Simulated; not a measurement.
Level of theory: DFT PBE, scalar-relativistic, plane waves, PAW. Cutoff 420 eV, Γ-centred meshes of about 0.25 Å⁻¹ or finer for metals and 0.3 Å⁻¹ for insulators (2π included), Gaussian smearing. No spin polarisation.

A search over trial structures of Li3ZrO gave this relaxed cell.

```xyz
10
Lattice="3.1701 0.0000 0.0000 -1.5851 2.7454 0.0000 0.0000 0.0000 20.3478" Properties=species:S:1:pos:R:3 pbc="T T T"
Li    1.5851    0.9151    3.6084
Li    0.0000    1.8303    6.5332
Li    1.5851    0.9151    8.9663
Li    0.0000    1.8303   16.7394
Li    1.5851    0.9151   13.8146
Li    0.0000    1.8303   11.3815
Zr    0.0000    1.8303    1.2566
Zr    1.5851    0.9151   19.0912
O     0.0000    0.0000    2.6422
O     0.0000    0.0000   17.7056
```

Task: Does it survive phonon and random-displacement tests?

Result: As far as tested, yes. The phonons at Γ show no imaginary mode. (Phonon run: 12×12×2 k mesh, Gaussian smearing of 0.10 eV.) After random moves of the atoms it relaxes back. Other q points weren't tested. The optical modes at Γ run from 26 to 402 cm⁻¹. Around Li on its first site lie 3 O at 2.07 Å, 3 Zr at 2.98 Å, 6 Li at 3.17 Å and 3 Li at 3.45 Å; around Li on its second site lie 9 Li at 3.04–3.17 Å and 3 Li at 3.45 Å; Zr has 3 O at 2.30 Å, 3 Li at 2.98 Å and 9 Zr at 3.11–3.17 Å; around O lie 3 Li at 2.07 Å and 3 Zr at 2.30 Å; 1 more site not described.

Phonons of metals hang on the k mesh and the smearing.

Wall times, where recorded: PBE cell relaxation (10 atoms), 5.2 min on one thread; PBE phonon run, 6.7 min on 3 threads. They ran on Intel Xeon at 2.5 GHz (Skylake/Cascade Lake). Launch command of the longer: `dft run input.yaml --threads 3 --pin off --max-ram 7680MiB --backend cpu --events-out ev --progress --plain --runs-dir out`. Each time covers all that its run computed. The hosts were shared, so the times are rough. The program was a development build.
